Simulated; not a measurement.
Computed with an electronic-structure code, DFT PBE, scalar-relativistic, plane waves, PAW. All cells share a 420 eV cutoff and Γ-centred k meshes spaced at most about 0.3 Å⁻¹ (about 0.25 or finer for metals, 2π included). No spin polarisation.

These are static total energies at zero pressure.

Compare these two cells of Sc3B2Sb, each relaxed at this level.

1.

```
CELL_PARAMETERS angstrom
6.36953 0.00000 0.00000
-3.18476 5.51617 0.00000
0.00000 0.00000 3.18676
ATOMIC_POSITIONS crystal
Sc 0.50000 0.00000 0.50000
Sc 0.50000 0.50000 0.50000
Sc 0.00000 0.50000 0.50000
B 0.33333 0.66667 0.00000
B 0.66667 0.33333 0.00000
Sb 0.00000 0.00000 0.00000
```

2.

```
CELL_PARAMETERS angstrom
4.91435 0.00000 0.00000
0.00000 4.91435 0.00000
0.00000 0.00000 4.69443
ATOMIC_POSITIONS crystal
Sc 0.50000 0.00000 0.50000
Sc 0.00000 0.50000 0.50000
Sc 0.50000 0.50000 0.00000
B 0.50000 0.00000 0.00000
B 0.00000 0.50000 0.00000
Sb 0.00000 0.00000 0.00000
```

Question: Which is lower in energy, and by how much?

Answer: Cell 1 is lower, by 280 meV/atom. Cell 1 has space group P6/mmm (No. 191), 18.7 Å³/atom and no gap on its mesh; cell 2 has space group P4/mmm (No. 123), 18.9 Å³/atom and no gap. Counting B or Sb atoms around Sc (for each partner element, those within 1.25 times its shortest distance or 1.15 times the sum of covalent radii, where it is the nearest in units of that sum or under 1.3; a plus sign parts groups by distance over the sum of covalent radii; a slash parts the counts of unlike sites), cell 1 has Sc 4+4 and cell 2 has Sc 2+4/4+4. Both come from invented guesses. The lowest form computed isn't among them: it has space group P4/mmm (No. 123), 16.6 Å³/atom and lies 61 meV/atom below the best shown.

These runs have no spin–orbit coupling, which can matter for Sb. Cells relaxed within their symmetry can be saddle points. Some candidate types were left out of the draw beforehand, so a known form may be missing.
